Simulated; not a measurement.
Settings compared: MnO

Input:

```yaml
crystal:
  lattice:
    - [0.0, 2.23078072, 2.23078072]
    - [2.23078072, 0.0, 2.23078072]
    - [2.23078072, 2.23078072, 0.0]
  atoms:
    - { symbol: Mn, position: [0.0, 0.0, 0.0], spin: 4.3 }
    - { symbol: O, position: [0.5, 0.5, 0.5] }
kpoints:
  mp_grid: { grid: [7, 7, 7], shift: [0, 0, 0] }
magnetization:
  spin_polarized: true
scf:
  occupations: { method: gaussian, width: 0.0926 }
hamiltonian:
  pseudopotentials: { kind: paw }
  xc: pbe
  hubbard:
    projectors: all-electron-ortho-atomic
    sites: [{ species: Mn, l: d, u_eff: 4.49 }]
basis:
  ecutwfc: 420
output:
  forces: true
  stress: true
  eigenvalues: true
```

The command:

```bash
dft run input.yaml --threads 1 --pin off --max-ram 2560MiB --backend cpu --events-out ev --progress --plain --runs-dir out
```

Origin of the cell: a known structure type with other elements, at an estimated volume, so it need not be a known compound.

Output of this run (shortened):

```
SCF iter   1: F=—  HF=-4466.188144 eV  Δρ=1.25e-1  dr2=5.46e0  dr2_m=5.77e-1  M=4.964 μB ∫|m|=4.964 μB
SCF iter   2: F=—  HF=-4465.150109 eV  Δρ=3.03e-2  dr2=4.95e-1  dr2_m=4.40e-2  M=5.000 μB ∫|m|=5.000 μB  defer=53
SCF iter   3: F=—  HF=-4465.242039 eV  Δρ=1.19e-2  dr2=7.45e-2  dr2_m=9.11e-4  M=5.000 μB ∫|m|=5.000 μB  defer=53
SCF iter   4: F=—  HF=-4465.360495 eV  Δρ=6.93e-3  dr2=1.33e-2  dr2_m=3.40e-4  M=5.000 μB ∫|m|=5.000 μB  defer=53
SCF iter   5: F=—  HF=-4465.414131 eV  Δρ=4.35e-3  dr2=5.70e-3  dr2_m=2.02e-4  M=5.000 μB ∫|m|=5.000 μB  defer=53
SCF iter   6: F=—  HF=-4465.472011 eV  Δρ=5.00e-3  dr2=1.69e-2  dr2_m=3.89e-5  M=5.000 μB ∫|m|=5.000 μB  defer=53
SCF iter   7: F=—  HF=-4465.467828 eV  Δρ=4.91e-4  dr2=5.14e-5  dr2_m=1.87e-5  M=5.000 μB ∫|m|=5.000 μB  defer=53
SCF iter   8: F=—  HF=-4465.467838 eV  Δρ=1.88e-4  dr2=9.02e-7  dr2_m=6.25e-6  M=5.000 μB ∫|m|=5.000 μB  defer=53
SCF iter   9: F=—  HF=-4465.467842 eV  Δρ=4.64e-5  dr2=1.40e-7  dr2_m=3.56e-7  M=5.000 μB ∫|m|=5.000 μB
SCF iter  10: F=-4465.467842 eV  HF=-4465.467842 eV  Δρ=2.02e-5  dr2=1.90e-8  dr2_m=6.94e-8  M=5.000 μB ∫|m|=5.000 μB
SCF iter  11: F=-4465.467842 eV  HF=-4465.467842 eV  Δρ=2.49e-6  dr2=2.45e-10  dr2_m=1.02e-9  M=5.000 μB ∫|m|=5.000 μB
SCF 1 converged in 11 iterations: F = -4465.467842 eV  dr2 = 2.45e-10
SCF converged after 11 iterations
an eigenvalue changed by more than its tolerance at an iteration that met the thresholds in force, so the SCF went on 1 time: the last check found none over its tolerance
Magnetization: 5.0000 μB (13.0000 up, 8.0000 down)
Absolute magnetization: 5.0000 μB (∫|ρ↑−ρ↓|, with the PAW one-centre terms)
Spin contamination: 0.0052 ħ² per cell (⟨S²⟩ above its minimum at these occupations)
Per-site moments (μB) at R_I (Å): [(4.295851, 0.920197), (0.165739, 0.920197)]
Free energy (F): -4465.467842 eV
Harris-Foulkes:  -4465.467842 eV  (|F-HF|=1.73e-10)
Internal energy: -4465.467796 eV  (E = F + TS)
E sigma→0 (E₀):  -4465.467819 eV
Entropy (-TS):   -0.000046 eV (-0.023 meV/atom)
Fermi energy:    12.575564 eV
--- Per-component energies (eV) ---
  E_band       = -261.579460
  E_kinetic    = 473.461077
  E_local      = -2243.397209  (includes V_loc(G=0)·N_el)
  E_nonlocal   = 303.641457
  E_hartree    = 898.762151
  E_xc         = -184.573135
  E_vxc        = -235.773200  (∫ρ·V_xc dr)
  E_hubbard    = 0.561444  (on-site DFT+U / exact-exchange correction)
  E_vhub       = -10.640431  (the Hubbard potential's part of the band-sum identity)
  E_paw        = -1466.300406  (= ΣΔE_a)
  E_vpaw       = -346.398525  (= ΣTr[D̂ρ^β])
  E_aug_tail   = 0.002432  (compensation charges beyond the density's cutoff)
  E_ewald      = -2247.625607
[… 2 lines left out …]
  Σ components = -4465.467842   (vs F -4465.467842, Δ=0.00e0)
--- Forces (eV/Å), atoms counted from 1 ---
  atom   1  Mn    -0.000000     0.000000     0.000000
  atom   2  O      0.000000     0.000000     0.000000
  max |Σ_I F_I| component: 0.0 eV/Å
--- Stress (GPa, compression-positive) ---
        8.111672       0.000000       0.000000
        0.000000       8.111672      -0.000000
        0.000000       0.000000       8.111672
  P = ⅓ Tr σ = 8.1117 GPa (81.117 kbar)
Occupation matrices written to <dir>
```

The same input was run again with these changes:

1. `kpoints.mp_grid.grid` [7, 7, 7] → [6, 6, 6]
2. `accuracy` default → high; `hamiltonian.pseudopotentials` { kind: paw } → { kind: nc }
3. `hamiltonian.pseudopotentials` { kind: paw } → { kind: nc }
4. `scf.convergence.dr2_threshold` default → 1.0e-09

```tsv
run	end	SCF iterations	P (GPa)	max force component (eV/Å)	moment (μB)	ΔE(σ→0) (meV/atom)
base	converged	11	8.11	0.000	5.00	0
1	converged	11	8.12	0.000	5.00	0.37
2	converged	13	5.48	0.000	4.95	–
3	converged	11	5.48	0.000	4.95	–
4	converged	11	8.11	0.000	5.00	0.00
```

Energies are compared only where functional, datasets, charge and starting cell are the same.

Caveats of the base run: one start, so the magnetic state may not be the lowest.

Run 1: the k mesh is coarse if the cell is a metal.
Run 2: the cutoff lies below the datasets' advice; the k mesh is coarse if the cell is a metal.
Run 3: the cutoff lies below the datasets' advice; the k mesh is coarse if the cell is a metal.

Time of the base run: 2.8 s on 1 thread of Arm Neoverse V1, on a shared host, peak memory 0.29 GiB, from the program's own first density.
